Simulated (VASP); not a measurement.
# A VASP 6.6.1 relaxation on HgS

INCAR

```
ISMEAR = -1
EDIFF = 1E-7
NBANDS = 13
SIGMA = 0.02
ENCUT = 600
NSW = 40
GGA = CA
ISIF = 3
POTIM = 0.1
LASPH = .TRUE.
IBRION = 2
LREAL = .FALSE.
LWAVE = .FALSE.
PREC = Accurate
LCHARG = .FALSE.
EDIFFG = -5E-3
NELM = 62
```

KPOINTS

```
KPOINTS created by Atomic Simulation Environment
0
Gamma
6 6 6
0 0 0
```

POSCAR

```
Hg S
 1.0000000000000000
     0.0000000000000000    2.9958055170111848    2.9958055170111848
     2.9958055170111848    0.0000000000000000    2.9958055170111848
     2.9958055170111848    2.9958055170111848    0.0000000000000000
 Hg  S
   1   1
Cartesian
  0.0000000000000000  0.0000000000000000 -0.0000000000000000
  1.4979027585055924  1.4979027585055924  1.4979027585055924
```

The recommended LDA PAW datasets give the neutral cell 18 valence electrons.

Command

```
mpirun -np 1 vasp_std
```

OSZICAR

```
N       E                     dE             d eps       ncg     rms          rms(c)
DAV:   1     0.122394548541E+03    0.12239E+03   -0.94370E+03   416   0.140E+03
DAV:   2    -0.498464722096E+00   -0.12289E+03   -0.11510E+03   471   0.300E+02
DAV:   3    -0.628130363571E+01   -0.57828E+01   -0.57466E+01   481   0.656E+01
DAV:   4    -0.633101121342E+01   -0.49708E-01   -0.49692E-01   451   0.635E+00
DAV:   5    -0.633170774836E+01   -0.69653E-03   -0.69652E-03   516   0.750E-01    0.888E+00
DAV:   6    -0.592810963849E+01    0.40360E+00   -0.86686E-01   616   0.146E+01    0.691E+00
DAV:   7    -0.591498656037E+01    0.13123E-01   -0.14153E-01   421   0.320E+00    0.324E+00
DAV:   8    -0.590964434093E+01    0.53422E-02   -0.17685E-02   451   0.188E+00    0.220E-01
DAV:   9    -0.590919022442E+01    0.45412E-03   -0.25936E-03   484   0.838E-01    0.650E-02
DAV:  10    -0.590917441291E+01    0.15812E-04   -0.20261E-04   451   0.166E-01    0.653E-02
...
DAV:   2    -0.597226681230E+01    0.27153E-05   -0.64701E-06   446   0.420E-02    0.505E-03
DAV:   3    -0.597226654490E+01    0.26740E-06   -0.86249E-07   416   0.108E-02    0.482E-03
DAV:   4    -0.597226652074E+01    0.24168E-07   -0.56770E-08   208   0.295E-03
  18 F= -.59722665E+01 E0= -.59720897E+01  d E =-.320539E-05
       N       E                     dE             d eps       ncg     rms          rms(c)
DAV:   1    -0.597227981147E+01   -0.13267E-04   -0.23249E-04   431   0.205E-01    0.255E-02
DAV:   2    -0.597226939919E+01    0.10412E-04   -0.24961E-05   441   0.819E-02    0.102E-02
DAV:   3    -0.597226836605E+01    0.10331E-05   -0.32931E-06   446   0.209E-02    0.953E-03
DAV:   4    -0.597226827138E+01    0.94671E-07   -0.21778E-07   381   0.561E-03
  19 F= -.59722683E+01 E0= -.59720914E+01  d E =-.495603E-05
```

Standard output (part)

```
POSCAR found type information on POSCAR HgS
 POSCAR found :  2 types and       2 ions
 LDA part: xc-table for (Slater(with rela. corr.)+CA(PZ))
 , standard interpolation
 POSCAR, INCAR and KPOINTS ok, starting setup
 WAVECAR not read
 entering main loop
 curvature:   0.00 expect dE= 0.000E+00 dE for cont linesearch  0.000E+00
 search vector abs. value=  0.322E-01
 bond charge predicted
 trial-energy change:   -0.028475  1 .order   -0.028323   -0.032212   -0.024434
 bond charge predicted
 curvature:  -1.91 expect dE=-0.110E-02 dE for cont linesearch -0.110E-02
 ZBRENT: extrapolating
 opt :   3.7542  next Energy=    -5.972331 (dE=-0.632E-01)
 bond charge predicted
 curvature:  -1.82 expect dE=-0.218E-04 dE for cont linesearch -0.218E-04
 ZBRENT: bracketing found
 ZBRENT: interpolating
 opt :   3.6792  next Energy=    -5.972278 (dE=-0.631E-01)
 bond charge predicted
 curvature:  -1.59 expect dE=-0.617E-05 dE for cont linesearch -0.617E-05
 ZBRENT: accuracy reached
 trial: gam=-0.01087 g(F)=  0.196E-47 g(S)=  0.389E-05 ort = 0.354E-03 (trialstep = 0.154E+01)
 search vector abs. value=  0.569E-09
 bond charge predicted
 ZBRENT: can't locate minimum, use default step
 bond charge predicted
 curvature:  -0.06 expect dE=-0.227E-06 dE for cont linesearch -0.187E-06
 trial: gam=-0.01749 g(F)=  0.191E-48 g(S)=  0.375E-05 ort = 0.420E-07 (trialstep = 0.373E-03)
 search vector abs. value=  0.375E-05
 bond charge predicted
 ZBRENT: can't locate minimum, use default step
...
```

From OUTCAR

```
k-points           NKPTS =     16   k-points in BZ     NKDIM =     16   number of bands    NBANDS=     13

   NELECT =      18.0000    total number of electrons

   dimension x,y,z NGX =    36 NGY =   36 NGZ =   36
   dimension x,y,z NGXF=    72 NGYF=   72 NGZF=   72

  energy-cutoff  :      600.00
  volume of cell :       49.59
      direct lattice vectors                 reciprocal lattice vectors
    -0.000000000  2.915943435  2.915943435    -0.171471090  0.171471090  0.171471090
     2.915943435 -0.000000000  2.915943435     0.171471090 -0.171471090  0.171471090
     2.915943435  2.915943435 -0.000000000     0.171471090  0.171471090 -0.171471090

 k-points in reciprocal lattice and weights: KPOINTS created by Atomic Simulation Env
   0.00000000  0.00000000  0.00000000       0.005
   0.16666667  0.00000000  0.00000000       0.037
   0.33333333  0.00000000  0.00000000       0.037
   0.50000000  0.00000000  0.00000000       0.019
   0.16666667  0.16666667  0.00000000       0.028
   0.33333333  0.16666667  0.00000000       0.111
   0.50000000  0.16666667  0.00000000       0.111
  -0.33333333  0.16666667  0.00000000       0.111
   ...

 E-fermi :   2.0806

 k-point     1 :       0.0000    0.0000    0.0000
  band No.  band energies     occupation
      1     -11.2764      2.00000
      2      -5.1702      2.00000
      3      -5.1702      2.00000
      4      -5.1702      2.00000
      5      -4.2364      2.00000
      6      -4.2364      2.00000
      7       1.4561      2.00000
      8       2.0668      1.33334
      9       2.0668      1.33334
     10       2.0668      1.33334
     11       7.9268      0.00000
     12       7.9268      0.00000
     13       7.9268      0.00000

 k-point     2 :       0.1667    0.0000    0.0000
  band No.  band energies     occupation
      1     -11.1385      2.00000
      2      -5.1211      2.00000
      3      -5.1063      2.00000
      4      -5.1063      2.00000
      5      -4.2396      2.00000
      6      -4.2396      2.00000
      7       0.0167      2.00000
      8       1.7992      2.00000
      9       1.7992      2.00000
     10       3.0163      0.00000
     11       7.3912      0.00000
     12       8.2747      0.00000
     13       8.2747      0.00000

 k-point     3 :       0.3333    0.0000    0.0000
  band No.  band energies     occupation
      1     -10.8511      2.00000
      2      -4.9991      2.00000
      3      -4.9991      2.00000
      4      -4.7611      2.00000
      5      -4.2070      2.00000
      6      -4.2070      2.00000
      7      -1.9855      2.00000
      8       1.2971      2.00000
      9       1.2971      2.00000
     10       3.4875      0.00000
     11       7.9476      0.00000
     12       8.6571      0.00000
     13       8.6571      0.00000

 k-point     4 :       0.5000    0.0000    0.0000
  band No.  band energies     occupation
      1     -10.7019      2.00000
      2      -4.9609      2.00000
      3      -4.9609      2.00000
      4      -4.1642      2.00000
      5      -4.1642      2.00000
      6      -3.8203      2.00000
      7      -3.6308      2.00000
      8       1.0531      2.00000
      9       1.0531      2.00000
     10       3.5186      0.00000
     11       8.6799      0.00000
     12       8.6799      0.00000
     13       8.7915      0.00000

 ...

  Total       -0.0073918     -0.0073918     -0.0073918      0.0000000      0.0000000     -0.0000000
  in kB       -0.2388322     -0.2388322     -0.2388322      0.0000000      0.0000000     -0.0000000
  external PRESSURE =      -0.2388322 kB  Pullay stress =       0.0000000 kB

 POSITION                                       TOTAL-FORCE (eV/Angst)
 -----------------------------------------------------------------------------------
      0.00000      0.00000     -0.00000        -0.000000     -0.000000     -0.000000
      1.45797      1.45797      1.45797         0.000000      0.000000      0.000000
 -----------------------------------------------------------------------------------
    total drift:                                0.000000      0.000000      0.000000

  FREE ENERGIE OF THE ION-ELECTRON SYSTEM (eV)
  ---------------------------------------------------
  free  energy   TOTEN  =        -5.9722682714 eV

  energy  without entropy=       -5.9719146194  energy(sigma->0) =       -5.97209145
```

| ionic step | ΔE (meV/atom) | volume (Å³) | largest force (eV/Å) | pressure (GPa) | electronic steps |
| --- | --- | --- | --- | --- | --- |
| 1 | 0.0 | 53.77 | 0.000 | -4.44 | 18 |
| 2 | -14.2 | 52.62 | 0.000 | -3.45 | 9 |
| 3 | -31.1 | 50.07 | 0.000 | -0.64 | 9 |
| 4 | -31.5 | 49.53 | 0.000 | 0.09 | 7 |
| 5 | -31.5 | 49.61 | 0.000 | -0.05 | 6 |
| 6 | -31.5 | 49.61 | 0.000 | -0.05 | 2 |
| 7 | -31.5 | 49.61 | 0.000 | -0.05 | 2 |
| 13 | -31.5 | 49.61 | 0.000 | -0.05 | 2 |
| 14 | -31.5 | 49.61 | 0.000 | -0.05 | 2 |
| 15 | -31.5 | 49.61 | 0.000 | -0.05 | 2 |
| 16 | -31.5 | 49.61 | 0.000 | -0.04 | 3 |
| 17 | -31.5 | 49.61 | 0.000 | -0.04 | 3 |
| 18 | -31.5 | 49.60 | 0.000 | -0.04 | 4 |
| 19 | -31.5 | 49.59 | 0.000 | -0.02 | 4 |

It converged. Results: relaxed cell vector lengths 4.124, 4.124, 4.124 Å; relaxed cell volume 49.59 Å³.

On sound settings the LDA relaxation ends at 49.58 Å³.

The run took about 36 s on one core of a shared host (Intel Xeon 6975P-C) and held 0.19 GiB at most.
